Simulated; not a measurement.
Start of a relaxation of KBr:

```cif
data_structure
_symmetry_space_group_name_H-M 'P6_3/mmc'
_symmetry_Int_Tables_number 194
_cell_length_a 4.4808
_cell_length_b 4.4808
_cell_length_c 15.0998
_cell_angle_alpha 90.000
_cell_angle_beta 90.000
_cell_angle_gamma 120.000
_cell_volume 262.56
loop_
_atom_site_label
_atom_site_type_symbol
_atom_site_symmetry_multiplicity
_atom_site_Wyckoff_symbol
_atom_site_fract_x
_atom_site_fract_y
_atom_site_fract_z
_atom_site_occupancy
K1 K 4 f 0.33333 0.66667 0.12500 1
Br1 Br 2 a 0.00000 0.00000 0.00000 1
Br2 Br 2 d 0.33333 0.66667 0.75000 1
```

Computed with DFT PBE, scalar-relativistic, plane waves, PAW. Cutoff 420 eV, Gaussian smearing, Γ-centred meshes. Cell and atoms relax first on a coarse mesh, the cell is then made exact in the group found at 0.06 to 0.08 Å, and last on a converged mesh; the steps can't lower the symmetry of their start. No spin polarisation.

A guess keeps its type if space group and coordination stay and the shape of the cell changes little (axis ratios within about 15 %, angles within 6°); the volume may change.

Task: Will the relaxed cell still be of the starting type?

Result: It keeps its type. The symmetry stays P6_3/mmc (No. 194). The volume per atom grows by 15.1 %, from 32.8 to 37.8 Å³. The shortest distance goes from 3.20 Å (K–Br) to 3.34 Å (K–Br). The ratio c/a of the conventional cell changes by a factor of 1.01. Counting neighbours within 15 % of an atom's shortest distance, the start has Br 6, K 6 and the end Br 6, K 6.

Energies over the elements count from the elements' standard structures at the same level, with no fitted energy shifts. The references include crystalline Br.

Task: At what energy does it end?

Result: −1.756 eV/atom.

The last run used a 6×6×2 mesh (in the run's order of axes) for its 8-atom cell and Gaussian smearing of 0.02 eV. The reference form of Br is held partly by dispersion forces, which this level lacks. A later test with randomly moved atoms came back to the same energy, though modes that don't fit the test's cell weren't probed. Another cell of the same search, in Fm-3m, lies 13 meV/atom lower, so this cell isn't the stable form at this level.

Cost: 3 of the runs behind this (PBE cell relaxation; inputs of 2 to 8 atoms) needed 2.5 to 20 s of wall time each, on one thread of Intel Xeon 6975P-C (Granite Rapids). Launch command: `dft run input.yaml --threads 1 --pin off --max-ram 2560MiB --backend cpu --events-out ev --progress --plain --runs-dir out`. The hosts were shared, and the program was a development build.
